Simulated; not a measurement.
CaAlGe, a known structure type with other elements, at an estimated volume

```
CELL_PARAMETERS angstrom
7.42443 0.00000 0.00000
0.00000 4.52283 0.00000
0.00000 0.00000 8.39315
ATOMIC_POSITIONS crystal
Ca 0.14840 0.25000 0.07310
Ca 0.35160 0.75000 0.57310
Ca 0.64840 0.25000 0.42690
Ca 0.85160 0.75000 0.92690
Al 0.02140 0.25000 0.67850
Al 0.47860 0.75000 0.17850
Al 0.52140 0.25000 0.82150
Al 0.97860 0.75000 0.32150
Ge 0.26550 0.25000 0.39330
Ge 0.23450 0.75000 0.89330
Ge 0.76550 0.25000 0.10670
Ge 0.73450 0.75000 0.60670
```

Single point with PBE, no spin polarisation. Cutoff 420 eV, PAW datasets, 5×8×4 Γ-centred k mesh, fermi-dirac filling (width 0.1 eV).

Question: Which atom feels the largest force, and which way?

Answer: The largest is on Ge10 (and as large on other atoms): 1.43 eV/Å, components (1.43, 0.00, -0.09). It makes 105° with the line to a nearest neighbour, Ca1 at 2.79 Å.

Question: Is the cell too large or too small?

Answer: The pressure is 0.9 GPa (compression positive), so with the atoms held at these fractions the cell would first expand; the forces are large, so a full relaxation may end otherwise. The principal stresses -0.2, 1.2, 1.8 GPa differ, so its shape would change too.

Question: Give the Bader charges.

Answer: Bader charges in e: Ca +1.21, Al +0.16, Ge -1.37. In the mean Ca gives up most and Ge takes most.

Question: What happens at the Fermi level?

Answer: It is a metal, with about 3.5 states/eV a cell as the mean within 0.25 eV of the Fermi level, mostly Ge p (32 %), Al p (31 %) and Al s (19 %).

Origin: a known structure type with other elements, at an estimated volume, so it need not be a known compound.

Timing: the run behind this (12 atoms in its input) took 3 min on one thread (processor not recorded). The program was a development build.
